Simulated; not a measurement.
Suppose Sb₂O₅ takes space group R-3m (No. 166), with Sb on 6c; O on 9d, 3a and 3b.

The calculation used DFT PBE, scalar-relativistic, plane waves, PAW. Cutoff 420 eV, Γ-centred mesh, Gaussian smearing, no spin polarisation.

The zero of energy is the elements' standard structures at the same level (O₂ as a molecule); no fitted shifts are applied.

**Question.** Predict the relaxed structure.

**Answer.**

Space group R-3m:H (No. 166). a = 6.277 Å, b = 6.277 Å, c = 16.102 Å, α = 90.00°, β = 90.00°, γ = 120.00°
```json
{"atom": "Sb", "site": "6c", "symmetry": "3m", "x": "0.3333", "y": "0.6667", "z": "0.7892"}
{"atom": "O", "site": "9d", "symmetry": ".2/m", "x": "0.1667", "y": "0.3333", "z": "0.8333"}
{"atom": "O", "site": "3a", "symmetry": "-3m", "x": "0.0000", "y": "0.0000", "z": "0.0000"}
{"atom": "O", "site": "3b", "symmetry": "-3m", "x": "0.6667", "y": "0.3333", "z": "0.8333"}
```

Around Sb lie 4 O at 1.95–1.97 Å and 3 O at 3.69 Å; O on a site of symmetry 2/m has 2 Sb at 1.95 Å and 8 O at 3.14–3.24 Å; O on a site of symmetry -3m is surrounded by 2 Sb at 1.97 Å; around O on a second site of symmetry -3m lie 6 O at 3.14 Å and 6 Sb at 3.69 Å (long against the sum of covalent radii). Another local minimum with the same sites may exist.

**Question.** And its energy and gap?

**Answer.** The energy over the elements is −0.32 eV/atom and the gap on the 6×6×6 mesh of the 7-atom cell is 0 eV (a metal). Whether it is stable depends on the other phases of the system, which aren't compared here.

The last run used Gaussian smearing of 0.10 eV. These runs have no spin–orbit coupling, which can matter for Sb. O stands nearly free of neighbours here, and without spin polarisation the energy of such atoms comes out too high. The cell is a metal run without spin; a magnetic state may lie lower. Symmetry constrained the relaxation, so the result can be a saddle point.

Wall times with 7 atoms in the input, where recorded: PBE single point, 2.7 s; PBE cell relaxation (2 runs), 21 to 32 s each. They ran on one thread of Intel Xeon Platinum 8488C (Sapphire Rapids). Launch command: `dft run input.yaml --threads 1 --pin off --max-ram 2560MiB --backend cpu --events-out ev --progress --plain --runs-dir out`. Each time covers all that its run computed. The hosts were shared with other jobs. The program was a development build.
